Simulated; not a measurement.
Method: DFT PBE, scalar-relativistic, plane waves, PAW. Cutoff 420 eV, Γ-centred meshes of about 0.25 Å⁻¹ or finer for metals and 0.3 Å⁻¹ for insulators (2π included), Gaussian smearing. No spin polarisation.

Temperature and zero-point effects are left out.

Compare these two cells of GaAg2SbS, each relaxed at this level.

A.

```cif
data_structure
_symmetry_space_group_name_H-M 'P3m1'
_symmetry_Int_Tables_number 156
_cell_length_a 3.5252
_cell_length_b 3.5252
_cell_length_c 9.7776
_cell_angle_alpha 90.000
_cell_angle_beta 90.000
_cell_angle_gamma 120.000
_cell_volume 105.23
loop_
_atom_site_label
_atom_site_type_symbol
_atom_site_symmetry_multiplicity
_atom_site_Wyckoff_symbol
_atom_site_fract_x
_atom_site_fract_y
_atom_site_fract_z
_atom_site_occupancy
Ga1 Ga 1 a 0.00000 0.00000 0.57026 1
Ag1 Ag 1 b 0.33333 0.66667 0.77897 1
Ag2 Ag 1 a 0.00000 0.00000 0.21768 1
Sb1 Sb 1 c 0.66667 0.33333 0.00448 1
S1 S 1 b 0.33333 0.66667 0.42862 1
```

B.

```cif
data_structure
_symmetry_space_group_name_H-M 'Cm'
_symmetry_Int_Tables_number 8
_cell_length_a 8.3084
_cell_length_b 3.6537
_cell_length_c 7.3257
_cell_angle_alpha 90.000
_cell_angle_beta 91.432
_cell_angle_gamma 90.000
_cell_volume 222.31
loop_
_atom_site_label
_atom_site_type_symbol
_atom_site_symmetry_multiplicity
_atom_site_Wyckoff_symbol
_atom_site_fract_x
_atom_site_fract_y
_atom_site_fract_z
_atom_site_occupancy
Ga1 Ga 2 a 0.02740 0.00000 0.97111 1
Ag1 Ag 2 a 0.10541 0.50000 0.56099 1
Ag2 Ag 2 a 0.30174 0.00000 0.35943 1
Sb1 Sb 2 a 0.30529 0.00000 0.76415 1
S1 S 2 a 0.06844 0.50000 0.19502 1
```

Question: Which would you expect to be lower, and how large is the difference?

Answer: B is lower, by 29 meV/atom. A has space group P3m1 (No. 156), 21.0 Å³/atom and no gap on its mesh; B has space group Cm (No. 8), 22.2 Å³/atom and no gap. Counting S or Sb atoms around Ag and Ga (for each partner element, those within 1.25 times its shortest distance or 1.15 times the sum of covalent radii, where it is the nearest in units of that sum or under 1.3; a slash parts the counts of unlike sites), A has Ga 3, Ag 3/6 and B has Ga 5, Ag 4. The lower one is the more open, so pressure narrows the difference. Both come from trial cells of a structure search.

The k mesh leaves some 4 meV/atom of noise in the energy of each metallic cell. Spin–orbit coupling, which can matter for Sb, is left out. Trial moments fell under 0.15 μB along the way in P3m1 and Cm; another start might hold them. With atoms moved at random, B ended within 5 meV/atom of its own energy, in a cell of lower symmetry. Other cells relaxed within their symmetry can be saddle points.

Wall-clock times, where recorded: PBE single point (4 runs, 5 atoms), 19 to 62 s each on one thread; PBE cell relaxation (2 runs, 5 atoms), 2.8 to 5.5 min each on one thread; PBE phonon run, 19 min on 3 threads. They ran on Intel Xeon Platinum 8375C (Ice Lake). Launch command of the longest: `dft run input.yaml --threads 3 --pin off --max-ram 7680MiB --backend cpu --events-out ev --progress --plain --runs-dir out`. This isn't a like-for-like benchmark. The hosts were shared, and the program was a development build.
